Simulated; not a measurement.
The computed numbers are results of PBE, scalar-relativistic (no spin polarisation) in a plane-wave PAW code at 420 eV, Γ-centred 12×12×12 mesh, 0.05 eV Gaussian smearing; PAW files: the program's generated set soft_2.

A compound TiX has these computed properties.

```
Space group                                           : F-43m (No. 216)
Conventional cell                                     : a = 5.762 Å, b = 5.762 Å, c = 5.762 Å, α = 90.00°, β = 90.00°, γ = 90.00°
Volume                                                : 23.91 Å³/atom
Band gap                                              : zero (metallic)
Density of states at the Fermi level                  : 1.0 states/(eV·atom)
Bader charges                                         : Ti 1.36; X -1.36 e
Formation energy from the elements (0 K, uncorrected) : -0.29 eV/atom
Bulk modulus (Birch–Murnaghan)                        : 74 GPa
Pressure derivative B0′                               : 4.1
```

Sites: Ti on 4a, X on 4d.

Problem. Which element is X?
A. As
B. Ga
C. Br
D. Ge

Solution. A. X is As, so the compound is TiAs.

The structure was built from a prototype; whether the compound forms in it isn't claimed.

The cell is a metal with an odd number of electrons, and spin polarisation wasn't tried.

Cost: 8 of the runs behind this (PBE single point; inputs of 2 atoms) took 2.8 to 25 s of wall time each (median 2.9 s), on 2 threads of Arm Neoverse V2. Launch command: `dft run input.yaml --threads 2 --pin off --max-ram 2662MiB --backend cpu --events-out ev --progress --plain --runs-dir out`. The hosts were shared, and the program was a development build.
